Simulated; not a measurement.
Level of theory: DFT PBE, scalar-relativistic, plane waves, PAW. Several structures of InGaPdSe2 were relaxed, and the powder pattern of one of them was computed from 10° to 70° in 2θ (λ = 1.5406 Å; lines under 1 % are left out).

Cu Kα1 powder pattern (kinematic, no thermal factors).
2θ (°) (relative intensity): 16.23 (12), 18.11 (100), 23.03 (22), 24.41 (12), 32.80 (97), 36.70 (36), 36.80 (3), 37.72 (61), 40.36 (2), 41.31 (6), 43.77 (8), 47.07 (35), 50.03 (58), 50.84 (25), 52.95 (2), 53.03 (4), 53.72 (1), 56.35 (5), 59.05 (1), 61.12 (31), 64.39 (2), 66.22 (4), 66.75 (11), 68.77 (11), 69.22 (1)

Question: Which structure gives it?
A.

```cif
data_structure
_symmetry_space_group_name_H-M 'Immm'
_symmetry_Int_Tables_number 71
_cell_length_a 4.9577
_cell_length_b 5.6650
_cell_length_c 8.0799
_cell_angle_alpha 90.000
_cell_angle_beta 90.000
_cell_angle_gamma 90.000
_cell_volume 226.93
loop_
_atom_site_label
_atom_site_type_symbol
_atom_site_symmetry_multiplicity
_atom_site_Wyckoff_symbol
_atom_site_fract_x
_atom_site_fract_y
_atom_site_fract_z
_atom_site_occupancy
In1 In 2 a 0.00000 0.00000 0.00000 1
Ga1 Ga 2 c 0.50000 0.50000 0.00000 1
Pd1 Pd 2 d 0.00000 0.50000 0.00000 1
Se1 Se 4 j 0.00000 0.50000 0.30383 1
```

B.

```cif
data_structure
_symmetry_space_group_name_H-M 'P4/mmm'
_symmetry_Int_Tables_number 123
_cell_length_a 5.4560
_cell_length_b 5.4560
_cell_length_c 4.8942
_cell_angle_alpha 90.000
_cell_angle_beta 90.000
_cell_angle_gamma 90.000
_cell_volume 145.69
loop_
_atom_site_label
_atom_site_type_symbol
_atom_site_symmetry_multiplicity
_atom_site_Wyckoff_symbol
_atom_site_fract_x
_atom_site_fract_y
_atom_site_fract_z
_atom_site_occupancy
In1 In 1 a 0.00000 0.00000 0.00000 1
Ga1 Ga 1 d 0.50000 0.50000 0.50000 1
Pd1 Pd 1 c 0.50000 0.50000 0.00000 1
Se1 Se 2 f 0.50000 0.00000 0.00000 1
```

C.

```cif
data_structure
_symmetry_space_group_name_H-M 'I-4m2'
_symmetry_Int_Tables_number 119
_cell_length_a 3.8534
_cell_length_b 3.8534
_cell_length_c 14.8462
_cell_angle_alpha 90.000
_cell_angle_beta 90.000
_cell_angle_gamma 90.000
_cell_volume 220.45
loop_
_atom_site_label
_atom_site_type_symbol
_atom_site_symmetry_multiplicity
_atom_site_Wyckoff_symbol
_atom_site_fract_x
_atom_site_fract_y
_atom_site_fract_z
_atom_site_occupancy
In1 In 2 a 0.00000 0.00000 0.00000 1
Ga1 Ga 2 c 0.00000 0.50000 0.25000 1
Pd1 Pd 2 d 0.50000 0.00000 0.25000 1
Se1 Se 4 e 0.50000 0.50000 0.12360 1
```

Answer: B. Its strongest line, at 2θ = 18.11°, has d = λ/(2 sin θ) = 4.894 Å and is the (0 0 1) reflection of the conventional P4/mmm cell with a = 5.456 Å, c = 4.894 Å. The others have their strongest lines at 31.6° (A); 35.1° (C).

The cells needn't be stable.
